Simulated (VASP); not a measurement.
**BaF2 (strained fluorite): a PBE single-point calculation in VASP**

INCAR

```
NBANDS = 19
EDIFF = 1E-7
ISIF = 2
LELF = .TRUE.
IBRION = -1
NELM = 120
LREAL = .FALSE.
ISMEAR = -1
LASPH = .TRUE.
ENCUT = 520
LCHARG = .TRUE.
LWAVE = .FALSE.
PREC = Accurate
GGA = PE
SIGMA = 0.02
NSW = 0
```

KPOINTS

```
KPOINTS created by Atomic Simulation Environment
0
Gamma
8 8 8
0 0 0
```

KPOINTS_OPT

```
special points
7
Reciprocal
0.0000000000 0.0000000000 0.0000000000 1
0.5000000000 0.0000000000 0.5000000000 1
0.6250000000 0.2500000000 0.6250000000 1
0.3750000000 0.3750000000 0.7500000000 1
0.5000000000 0.5000000000 0.5000000000 1
0.5000000000 0.2500000000 0.7500000000 1
0.0000000000 0.2291670000 -0.2291670000 1
```

POSCAR

```
Ba F
 1.0000000000000000
     0.0600729743000000    3.1107792895999999    3.1107792895999999
     3.1107792895999999    0.0600729743000000    3.1107792895999999
     3.1107792895999999    3.1107792895999999    0.0600729743000000
 Ba  F
   1   2
Cartesian
  0.0000000000000000  0.0000000000000000  0.0000000000000000
  1.5566371348265027  1.5566371348265029  1.5566371348265025
  4.7249944186734973  4.7249944186734973  4.7249944186734973
```

VASP ran with the recommended PBE PAW datasets (24 valence electrons in the cell).

Command

```
mpirun -np 1 vasp_std
```

From OUTCAR

```
k-points           NKPTS =     65   k-points in BZ     NKDIM =     65   number of bands    NBANDS=     19

   NELECT =      24.0000    total number of electrons

   dimension x,y,z NGX =    36 NGY =   36 NGZ =   36
   dimension x,y,z NGXF=    72 NGYF=   72 NGZF=   72

  energy-cutoff  :      520.00
  volume of cell :       58.46
      direct lattice vectors                 reciprocal lattice vectors
     0.060072974  3.110779290  3.110779290    -0.165463858  0.162329084  0.162329084
     3.110779290  0.060072974  3.110779290     0.162329084 -0.165463858  0.162329084
     3.110779290  3.110779290  0.060072974     0.162329084  0.162329084 -0.165463858

 k-points in reciprocal lattice and weights: KPOINTS created by Atomic Simulation Env
   0.00000000  0.00000000  0.00000000       0.002
   0.12500000  0.00000000 -0.00000000       0.012
   0.25000000  0.00000000 -0.00000000       0.012
   0.37500000 -0.00000000  0.00000000       0.012
   0.50000000  0.00000000 -0.00000000       0.006
   0.12500000  0.12500000 -0.00000000       0.012
   0.25000000  0.12500000 -0.00000000       0.023
   0.37500000  0.12500000 -0.00000000       0.023
   ...

 E-fermi :  -1.5270

 k-point     1 :       0.0000    0.0000    0.0000
  band No.  band energies     occupation
      1     -25.0494      2.00000
      2     -20.9536      2.00000
      3     -20.8784      2.00000
      4      -9.8613      2.00000
      5      -9.8519      2.00000
      6      -9.8519      2.00000
      7      -3.5702      2.00000
      8      -3.5300      2.00000
      9      -3.5300      2.00000
     10      -2.0822      2.00000
     11      -2.0822      2.00000
     12      -2.0682      2.00000
     13       4.8540      0.00000
     14       7.2511      0.00000
     15       7.2511      0.00000
     16       9.3998      0.00000
     17       9.6144      0.00000
     18       9.6144      0.00000
     19      13.2485      0.00000

 k-point     2 :       0.1250    0.0000   -0.0000
  band No.  band energies     occupation
      1     -25.0160      2.00000
      2     -20.9693      2.00000
      3     -20.9207      2.00000
      4      -9.8892      2.00000
      5      -9.8841      2.00000
      6      -9.8805      2.00000
      7      -3.4929      2.00000
      8      -3.4643      2.00000
      9      -3.3597      2.00000
     10      -2.1939      2.00000
     11      -2.0991      2.00000
     12      -2.0952      2.00000
     13       5.2170      0.00000
     14       7.2126      0.00000
     15       7.2698      0.00000
     16       9.3507      0.00000
     17       9.4847      0.00000
     18       9.6302      0.00000
     19      12.9809      0.00000

 k-point     3 :       0.2500    0.0000   -0.0000
  band No.  band energies     occupation
      1     -24.9322      2.00000
      2     -21.0418      2.00000
      3     -20.9916      2.00000
      4      -9.9608      2.00000
      5      -9.9476      2.00000
      6      -9.9471      2.00000
      7      -3.3230      2.00000
      8      -3.3189      2.00000
      9      -2.9394      2.00000
     10      -2.4214      2.00000
     11      -2.1475      2.00000
     12      -2.1240      2.00000
     13       6.0426      0.00000
     14       7.1436      0.00000
     15       7.3245      0.00000
     16       8.9701      0.00000
     17       9.4933      0.00000
     18       9.6928      0.00000
     19      11.9673      0.00000

 k-point     4 :       0.3750   -0.0000    0.0000
  band No.  band energies     occupation
      1     -24.8431      2.00000
      2     -21.1564      2.00000
      3     -21.0254      2.00000
      4     -10.0236      2.00000
      5     -10.0119      2.00000
      6     -10.0057      2.00000
      7      -3.1993      2.00000
      8      -3.1696      2.00000
      9      -2.6275      2.00000
     10      -2.4894      2.00000
     11      -2.1784      2.00000
     12      -2.1194      2.00000
     13       6.8081      0.00000
     14       7.1037      0.00000
     15       7.3921      0.00000
     16       8.3981      0.00000
     17       9.5713      0.00000
     18       9.8007      0.00000
     19      11.8100      0.00000

 k-point     5 :       0.5000    0.0000   -0.0000
  band No.  band energies     occupation
      1     -24.8044      2.00000
      2     -21.2069      2.00000
      3     -21.0385      2.00000
      4     -10.0470      2.00000
      5     -10.0378      2.00000
      6     -10.0293      2.00000
      7      -3.1594      2.00000
      8      -3.1133      2.00000
      9      -2.6780      2.00000
     10      -2.3291      2.00000
     11      -2.1782      2.00000
     12      -2.1065      2.00000
     13       7.0805      0.00000
     14       7.2696      0.00000
     15       7.4235      0.00000
     16       7.8861      0.00000
     17       9.6172      0.00000
     18       9.8646      0.00000
     19      12.2254      0.00000

 k-point     6 :       0.1250    0.1250   -0.0000
  band No.  band energies     occupation
      1     -25.0059      2.00000
      2     -20.9751      2.00000
      3     -20.9332      2.00000
      4      -9.9269      2.00000
      5      -9.9168      2.00000
      6      -9.8324      2.00000
      7      -3.4345      2.00000
      8      -3.4138      2.00000
      9      -3.3598      2.00000
     10      -2.3374      2.00000
     11      -2.0574      2.00000
     12      -2.0515      2.00000
     13       5.3267      0.00000
     14       7.0700      0.00000
     15       7.4215      0.00000
     16       9.1668      0.00000
     17       9.5580      0.00000
     18       9.6692      0.00000
     19      13.3463      0.00000

 k-point     7 :       0.2500    0.1250   -0.0000
  band No.  band energies     occupation
      1     -24.9394      2.00000
      2     -21.0158      2.00000
      3     -21.0064      2.00000
      4      -9.9995      2.00000
      5      -9.9903      2.00000
      6      -9.8446      2.00000
      7      -3.2930      2.00000
      8      -3.2685      2.00000
      9      -3.0287      2.00000
     10      -2.5781      2.00000
     11      -2.0820      2.00000
     12      -2.0581      2.00000
     13       5.9199      0.00000
     14       7.0317      0.00000
     15       7.5319      0.00000
     16       8.8004      0.00000
     17       9.6086      0.00000
     18       9.7339      0.00000
     19      12.6069      0.00000

 k-point     8 :       0.3750    0.1250   -0.0000
  band No.  band energies     occupation
      1     -24.8510      2.00000
      2     -21.1257      2.00000
      3     -21.0445      2.00000
      4     -10.0593      2.00000
      5     -10.0551      2.00000
      6      -9.9096      2.00000
      7      -3.1388      2.00000
      8      -3.1128      2.00000
      9      -2.7494      2.00000
     10      -2.5956      2.00000
     11      -2.1285      2.00000
     12      -2.0942      2.00000
     13       6.3435      0.00000
     14       7.2787      0.00000
     15       7.5341      0.00000
     16       8.5070      0.00000
     17       9.6847      0.00000
     18       9.8733      0.00000
     19      11.9518      0.00000

 k-point     9 :       0.5000    0.1250   -0.0000
  band No.  band energies     occupation
      1     -24.7934      2.00000
      2     -21.1977      2.00000
      3     -21.0667      2.00000
      4     -10.0801      2.00000
      5     -10.0718      2.00000
      6      -9.9864      2.00000
      7      -3.0635      2.00000
      8      -3.0238      2.00000
      9      -2.8030      2.00000
     10      -2.3298      2.00000
     11      -2.1716      2.00000
     12      -2.0995      2.00000
     13       6.5498      0.00000
     14       7.3136      0.00000
     15       7.4481      0.00000
     16       8.4766      0.00000
     17       9.6949      0.00000
     18      10.0078      0.00000
     19      12.1433      0.00000

 k-point    10 :      -0.3750    0.1250    0.0000
  band No.  band energies     occupation
      1     -24.8052      2.00000
      2     -21.1830      2.00000
      3     -21.0613      2.00000
      4     -10.0538      2.00000
      5     -10.0369      2.00000
      6     -10.0300      2.00000
      7      -3.0820      2.00000
      8      -3.0324      2.00000
      9      -2.7679      2.00000
     10      -2.3922      2.00000
     11      -2.2404      2.00000
     12      -2.0469      2.00000
     13       6.6067      0.00000
     14       7.1711      0.00000
     15       7.4842      0.00000
     16       8.5313      0.00000
     17       9.5992      0.00000
     18      10.0730      0.00000
     19      12.0698      0.00000

 ...

  Total        1.3316700      1.3316700      1.3316700     -0.1905641     -0.1905641     -0.1905641
  in kB       36.4950485     36.4950485     36.4950485     -5.2224982     -5.2224982     -5.2224982
  external PRESSURE =      36.4950485 kB  Pullay stress =       0.0000000 kB

 POSITION                                       TOTAL-FORCE (eV/Angst)
 -----------------------------------------------------------------------------------
      0.00000      0.00000      0.00000         0.000000     -0.000000     -0.000000
      1.55664      1.55664      1.55664        -0.003413     -0.003413     -0.003413
      4.72499      4.72499      4.72499         0.003413      0.003413      0.003413
 -----------------------------------------------------------------------------------
    total drift:                                0.000000      0.000000      0.000000

  FREE ENERGIE OF THE ION-ELECTRON SYSTEM (eV)
  ---------------------------------------------------
  free  energy   TOTEN  =       -17.0808584200 eV

  energy  without entropy=      -17.0808584200  energy(sigma->0) =      -17.08085842
```

```yaml
gap_between_bands_v_and_c: 6.83 eV
least_direct_gap: 6.92 eV
pressure: 3.6 GPa
```

Band v is the last that the valence electrons fill when counted band by band, and c is the next.

The run took about 61 s on one core of a shared host (Intel Xeon Platinum 8488C) and held 0.26 GiB at most.
